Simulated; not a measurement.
# YTlS2: the cost of one run

Method: DFT PBE+D3(BJ), scalar-relativistic, plane waves, PAW.

### Step 1. The structure to begin with

The structure is trigonal, space group R-3m (No. 166). The conventional cell has a = 3.979 Å, b = 3.979 Å, c = 22.304 Å, α = 90.00°, β = 90.00°, γ = 120.00°. Y (site symmetry -3m) is surrounded by 6 S at 2.74 Å. Tl (site symmetry -3m) is surrounded by 6 S at 3.20 Å. Around S (site symmetry 3m) lie 3 Y at 2.74 Å and 3 Tl at 3.20 Å.

Structure file:

```
CELL_PARAMETERS angstrom
1.98974 1.14878 7.43457
-1.98974 1.14878 7.43457
0.00000 -2.29755 7.43457
ATOMIC_POSITIONS crystal
Y 0.00000 0.00000 0.00000
Tl 0.50000 0.50000 0.50000
S 0.73343 0.73343 0.73343
S 0.26657 0.26657 0.26657
```

It goes back to an entry of the Materials Project.

This cell was relaxed beforehand with the same method: volume 25.49 Å³/atom, gap on the mesh 1.55 eV.

### Step 2. Dielectric function, independent particles

input.yaml reads:

```yaml
crystal:
  lattice:
    - [1.9897389525, 1.1487763199, 7.4345679291]
    - [-1.9897389525, 1.1487763199, 7.4345679291]
    - [0.0, -2.2975526397, 7.4345679291]
  atoms:
    - { symbol: "Y", position: [0.0, 0.0, 0.0] }
    - { symbol: Tl, position: [0.5, 0.5, 0.5] }
    - { symbol: S, position: [0.7334264712, 0.7334264712, 0.7334264712] }
    - { symbol: S, position: [0.2665735288, 0.2665735288, 0.2665735288] }
basis:
  ecutwfc: 420
kpoints:
  mp_grid: { grid: [9, 9, 9] }
hamiltonian:
  xc: pbe
  dispersion: d3bj
scf:
  occupations: { method: gaussian, width: 0.02 }
  n_extra_bands: 16
output:
  forces: false
  stress: false
  eigenvalues: true
  optics: { e_range: [0, 14], sigma: 0.1, nscf_kmesh: { grid: [14, 14, 14] } }
checkpoint:
  read: start.run
  write: ck
  compress: false
  write_wavefunctions: false
  write_every: 100000
```

Launch:

```bash
> dft run input.yaml --threads 1 --pin off --max-ram 2560MiB --backend cpu --events-out ev --progress --plain --runs-dir out
```

Q: Estimate wall time and peak memory on 1 thread of an Arm CPU, shared host.

About 5.5 min, with a peak of 1.6 GiB.
